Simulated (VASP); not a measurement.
A run of VASP 6.6.1:

File INCAR:

```
  PREC = Accurate
  ENCUT = 520
  EDIFF = 1E-6
  ISMEAR = 1
  SIGMA = 0.02
  LREAL = False
  LASPH = True
  NELM = 100
  ALGO = Normal
  ISIF = 2
  LWAVE = False
  LCHARG = True
  LDIPOL = True
  IDIPOL = 3
  DIPOL = 0.5 0.5 0.500
  GGA = PE
  IVDW = 12
  LELF = True
  LVHAR = True
  LVACPOTAV = True
  NBANDS = 11
```

File KPOINTS:

```
Automatic mesh
0
Gamma
  9 9 1
```

File POSCAR:

```
BAs
1.0
    3.3752581598      0.0000000000      0.0000000000
   -1.6876290799      2.9230593107      0.0000000000
    0.0000000000      0.0000000000     28.0000000000
B As
1 1
Direct
    0.3333333333      0.6666666667      0.5000000000
    0.6666666667      0.3333333333      0.5000000000
```

Potentials or basis: VASP PAW PBE potentials, release 64 (B, As).

Command:

```sh
$ cat potpaw_PBE.64/B/POTCAR potpaw_PBE.64/As/POTCAR > POTCAR
$ mpirun -np 1 vasp_std > vasp.out
```

Hardware: 1 thread of Intel(R) Xeon(R) Platinum 8488C (Sapphire Rapids), with other jobs on the host.

Estimate the wall time of this run.

Wall time 51 s on 1 thread of Intel(R) Xeon(R) Platinum 8488C (Sapphire Rapids), with other jobs on the host, peak memory 0.42 GiB. Counts: scf iterations 21, k points 12.
